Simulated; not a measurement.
## A decomposition energy, worked out: Mg3Zn2O5

Computed with DFT PBE, scalar-relativistic, plane waves, PAW. All cells share a 420 eV cutoff and Γ-centred k meshes spaced at most about 0.3 Å⁻¹ (2π included). No spin polarisation.

The zero of energy is the elements' standard structures at the same level (O₂ as a molecule); no fitted shifts are applied.

Temperature and zero-point effects are left out.

A trial structure of Mg3Zn2O5 (reached from: Mg and Zn ordered on rock salt sites; relaxed: space group Immm (No. 71), a = 3.036 Å, b = 4.282 Å, c = 15.139 Å) has a formation energy of -2.122 eV/atom. At its composition the lowest mixture among the elements and 18 reference phases computed alike (known compounds that weren't computed, and may change it: Mg21Zn25, Mg4Zn7) consists of these:

```tsv
phase	source	ΔE_f (eV/atom)
MgO (Fm-3m)	Materials Project	-2.685
ZnO (P6_3mc)	COD	-1.424
```

**Question.** Write the balanced decomposition and find its energy per atom, per formula unit and per mole of formula units.

**Answer.** Balancing Mg, Zn and O gives Mg3Zn2O5 → 3 MgO + 2 ZnO. The left side holds 10 atoms, and the products take 6/10 (MgO) and 4/10 (ZnO) of them. The mixture therefore lies at 6/10 × (-2.685) + 4/10 × (-1.424) = -2.181 eV/atom. The reaction energy is -2.181 − (-2.122) = -0.059 eV/atom. Times 10 atoms that is -0.590 eV per Mg3Zn2O5, and times 96.485 it is -57 kJ per mole of Mg3Zn2O5. Decomposition is downhill, so the trial structure is unstable against this mixture.
